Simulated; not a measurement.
## Understanding ReO3-type FeF3 from first principles

Level of theory: DFT, PBE, scalar-relativistic, collinear spin; plane waves to 420 eV with PAW datasets, Γ-centred 8×8×4 mesh, 0.05 eV Gaussian smearing; PAW files: the program's generated set soft_2.

This is a trial structure; measured cells of the compound in the Crystallography Open Database are in space groups R-3c, Fd-3m. The ideal cubic cell shuts out tilts of the octahedra, which such structures often take.

The relaxed structure (symmetry read at 0.01 Å). It takes space group Pm-3m (No. 221, cubic). The conventional cell has a = 3.890 Å, b = 3.890 Å, c = 3.890 Å, α = 90.00°, β = 90.00°, γ = 90.00°. Around Fe (site symmetry m-3m) lie 6 F at 1.94 Å. Around F (site symmetry 4/mmm) lie 2 Fe at 1.94 Å. (Shells end 15 % past the nearest neighbour.)

Results at this level of theory:

```
Volume                                                : 14.72 Å³/atom
Band gap                                              : 1.87 eV
Smallest direct gap                                   : 1.87 eV (over both spins)
Magnetic state                                        : antiferromagnetic
Site spin moments                                     : Fe 3.82, -3.82 μB
Spin moment of the cell                               : 0.00 μB
Bader charges                                         : Fe 2.00; F -0.67 e
Formation energy from the elements (0 K, uncorrected) : -2.20 eV/atom
Bulk modulus (Birch–Murnaghan)                        : 99 GPa
Pressure derivative B0′                               : 4.6
Shear modulus (Hill)                                  : 46 GPa
Young's modulus                                       : 119 GPa
Poisson's ratio                                       : 0.30
Elastically stable                                    : yes
```

It is direct, 1.87 eV. Within 0.6 eV of the edges the projected states are 56 % Fe 3d at the top of the valence band and 87 % Fe 3d at the bottom of the conduction band. The 3d shell leads at both edges but is strongly mixed, between the Mott–Hubbard and the charge-transfer pattern.

Bader charges against formal ones: Fe +2.00 (+3), F −0.67 (−1). The cations give up 67 % of the formal charge; Bader charges stay under formal ones because the anions' density reaches into the cations' basins.

**Question.** How stiff is it, in energy terms?

**Answer.** B0·V0 = 99.0 GPa × 14.72 Å³ = 9.10 eV/atom sets the scale: near the minimum ΔE ≈ ½ B0 V0 x², with x = V/V0 − 1, and a pressure of 1.0 GPa squeezes the volume by about 1 %. At the ends of the curve: x = −5.5 % predicts 13.8 meV/atom and the run gives 15.3; x = +10.0 % predicts 45.5 meV/atom and the run gives 38.1. The curve is steeper than the parabola on the compressed side and flatter on the expanded side: the bulk modulus rises with pressure.

**Question.** Which Debye temperature follows from the elastic moduli?

**Answer.** K = 99 GPa and G = 46 GPa (Hill). With a density of 3.183 g/cm³ (mean mass 28.2 u, 14.72 Å³/atom), K = 99.0 and G = 45.9 GPa from the unrounded constants, v_l = √((K + 4G/3)/ρ) = 7090 m/s and v_t = √(G/ρ) = 3800 m/s. The mean [(1/v_l³ + 2/v_t³)/3]^(−1/3) is 4240 m/s, and θ_D = (ħ/k_B)(6π²/V)^(1/3) v_m ≈ 520 K, with V the volume an atom.

Kohn–Sham gaps of semilocal functionals lie under measured ones, often by a third or more. The run wasn't fully tested for a lower electronic state. Site moments are of spin, integrated over atomic spheres.

Run times: 9 of the runs behind this (inputs of 8 atoms) needed 9.1 to 65 s of wall time each (median 10 s), on 2 threads of Arm Neoverse V2. Of these: PBE relaxation (7 runs), 9.1 to 13 s each; PBE elastic-constant run, 65 s. Launch command: `dft run input.yaml --threads 2 --pin off --max-ram 2662MiB --backend cpu --events-out ev --progress --plain --runs-dir out`. Each time covers all that its run computed. The hosts were shared, and the program was a development build.
